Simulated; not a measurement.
**ZrSi: changes ranked by their effect on the pressure**

```
CELL_PARAMETERS angstrom
0.00000 3.04320 3.04320
3.04320 0.00000 3.04320
3.04320 3.04320 0.00000
ATOMIC_POSITIONS crystal
Zr 0.00000 0.00000 0.00000
Si 0.25000 0.25000 0.25000
```

Atom numbers follow the list: Zr1, Si2.

The structure comes from a relaxation in the same program, started in the zincblende type, and has space group F-43m. Whether it is a known phase or the ground state wasn't checked.

Theory: DFT, PBE, all-electron LAPW, scalar-relativistic.

Numerical set-up: a Γ-centred 10×10×10 k mesh, Fermi–Dirac smearing of 0.03 eV, basis error target 0.25 meV/atom, no spin polarisation.

In this reference run the pressure is 0.0 GPa (positive in compression). Each change below is made alone, on the same k mesh, with fractional coordinates held unless an atom is moved; x, y and z are the Cartesian axes.

Task: One change shifts the pressure by -1.7 GPa. Which?
A. volume scaled by 1.03
B. functional pbesol
C. no relativity
D. volume scaled by 0.97
E. functional lda

Result: A. The others give: functional pbesol, -2.1 GPa; no relativity, 0.0 GPa; functional lda, -3.6 GPa; volume scaled by 0.97, +1.9 GPa.

Cost: 6 timed runs behind this (inputs of 2 atoms) took 23 to 42 s of wall time each (median 25 s), on one thread of Arm Neoverse V1 (where recorded). Launch command: `dft run input.yaml --threads 1 --pin off --max-ram 2048MiB --backend cpu --events-out ev --progress --plain --runs-dir out`. Some hosts were shared, so the times are rough. The program was a development build.
